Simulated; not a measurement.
CdTe built on the wurtzite prototype, relaxed with r2SCAN in a PAW code: it is hexagonal, P6_3mc (No. 186); conventional cell a = 4.634 Å, c = 7.596 Å, 35.32 Å³ an atom. Cd is surrounded by 4 Te at 2.84 Å; Te is surrounded by 4 Cd at 2.84 Å. It was then strained (isotropic on every length), atoms relaxed again within the symmetry left. Unstrained, HSE06 gives 1.548 eV (Γ, 6×6×2 mesh), and the band edges keep their places in every row. Stress is positive in compression. No spin polarisation and no zero-point or thermal motion; the cell was built from a prototype and may be hypothetical.

Axes as in this cell:
```
CELL_PARAMETERS angstrom
4.63411 0.00000 0.00000
-2.31705 4.01326 0.00000
0.00000 0.00000 7.59631
ATOMIC_POSITIONS crystal
Cd 0.33333 0.66667 0.00027
Cd 0.66667 0.33333 0.50027
Te 0.33333 0.66667 0.37473
Te 0.66667 0.33333 0.87473
```

| strain (%) | ln(V/V₀) | ΔE_g, HSE06 (eV) | Δpressure, r2SCAN (GPa) |
| --- | --- | --- | --- |
| -4.0 | -0.1225 | +0.436 | +6.50 |
| -2.0 | -0.0606 | +0.215 | +2.79 |
| +1.0 | +0.0299 | -0.105 | -1.11 |
| +1.98 | +0.0588 | -0.205 | -2.05 |
| +3.0 | +0.0887 | -0.307 | -2.88 |
| +4.0 | +0.1177 | -0.405 | -3.57 |

**Question.** Fit ΔE_g = a x + b x² to these rows by least squares, with x = ln(V/V₀).

**Answer.** The normal equations take Σx² = 4.475e-02, Σx³ = 4.976e-04, Σx⁴ = 5.052e-04, ΣxΔE = -1.565e-01 and Σx²ΔE = -1.496e-03, and give a = -3.50 eV, b = +0.5 eV; the largest residual is 0.001 eV. a is the volume deformation potential of this gap.

**Question.** Fit the change of pressure in the same way.

**Answer.** Δpressure = -41.2 x + (95) x² GPa. So B₀ = 41.2 GPa and B′ ≈ 2 × 95/41.2 = 4.6; two terms over so wide a range bias B₀ by a few per cent and B′ by more; the gap's pressure coefficient at zero is −a/B₀ = +85 meV/GPa, with HSE06's a and r2SCAN's B₀. With the axis ratios held, these aren't quite the hydrostatic values.

**Question.** Predict the withheld row at -1.5 % (x = -0.0453).

**Answer.** ΔE_g ≈ -3.50 × (-0.0453) + (0.5) × (-0.0453)² = +0.160 eV, and Δpressure ≈ +2.06 GPa. The runs give +0.160 eV and +2.01 GPa, off by 0.000 eV and -0.05 GPa.

No spin-orbit coupling is included; it can move band edges with weight on the heavy atoms by tenths of an eV.

The meshes of the hybrids are coarse, so their gaps aren't converged to the digits shown.

Wall time of the runs with 4 atoms in the input: r2SCAN single point (8 runs), 6.9 to 24 s each on 2 to 4 threads; HSE06 single point (8 runs), 38 s to 5.3 min each on 2 to 4 threads, plus one NVIDIA H100 GPU for 5 of the runs. They ran on 2 to 4 threads of various AMD EPYC and Arm Neoverse processors, plus one NVIDIA H100 GPU for 5 of the runs. Launch command of the longest: `dft run input.yaml --threads 2 --pin off --max-ram 2211MiB --backend cpu --events-out ev --progress --plain --runs-dir out`. The times give a sense of scale, and aren't a controlled comparison. The hosts were shared, so the times are rough. The program was a development build.
